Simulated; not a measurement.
# (110) slabs of zincblende GaP: levels below vacuum by thickness and ending

Calculated with an electronic-structure code (density functional theory, PAW, plane waves); no spin–orbit coupling unless a column names it. Both faces alike, 1×1 cell, over 10 Å of vacuum, atoms relaxed with PBEsol at the bulk lattice; levels by HSE06 on a 4×3×1 mesh. Either level can be a surface state, most often on bare faces.

| ending | thickness as cut (Å) | top filled level below vacuum (eV) | lowest empty level below vacuum (eV) | gap (eV) | PBEsol gap (eV) |
| --- | --- | --- | --- | --- | --- |
| bare | 13.5 | 5.77 | 4.03 | 1.74 | 0.99 |
| bare | 21.2 | 5.77 | 4.03 | 1.73 | 0.98 |
| bare | 28.8 | 5.77 | 4.04 | 1.73 | 0.98 |

**Question.** Estimate the row for the slab of 17.3 Å, ending bare.

**Answer.** The run gave: ending bare; thickness as cut (Å) 17.3; top filled level below vacuum (eV) 5.78; lowest empty level below vacuum (eV) 4.04; gap (eV) 1.74; PBEsol gap (eV) 0.99.

Across all four bare slabs the levels barely move with thickness: the top filled level stays at 5.77 to 5.78 eV below vacuum and the lowest empty one at 4.03 to 4.04 eV. Quantum confinement would widen the gap of the thinnest slab, so its absence suggests that at least the empty edge is a surface state, whose energy is set by local bonding. The gap, also smaller than that of bulk GaP, fits this reading.

The likely origin is the broken bonds of the (110) face. Charge passes from the gallium dangling bond to the more electronegative phosphorus, leaving an empty gallium-derived state and a filled phosphorus lone pair. Relaxation typically separates the two further, as gallium moves towards a planar arrangement and phosphorus towards a pyramidal one, but the empty state can still remain below the bulk conduction band. The gap of about 1.74 eV is therefore best taken as a property of the clean surface, not as a converged bulk gap. Without orbital projections, the filled edge cannot be assigned firmly to either surface or bulk.

Cost: 13 timed runs behind this (inputs of 2 to 32 atoms) took 1 s to 4 min of wall time each (median 5.6 s), on 7 to 8 threads of Arm Neoverse V2 (where recorded), plus one NVIDIA GB200 GPU for 10 of the runs. For example: PBEsol single point (2 atoms), 1 s on 7 threads; PBEsol relaxation (4 runs, 16 to 32 atoms), 3.8 to 6.4 s each on one NVIDIA GB200 GPU, with 8 threads; HSE06 single point (5 runs, 2 to 32 atoms), 9.8 s to 4 min each on 7 to 8 threads, plus one NVIDIA GB200 GPU for 4 of the runs. This isn't a like-for-like benchmark. Some hosts were shared, so the times are rough. The program was a development build.
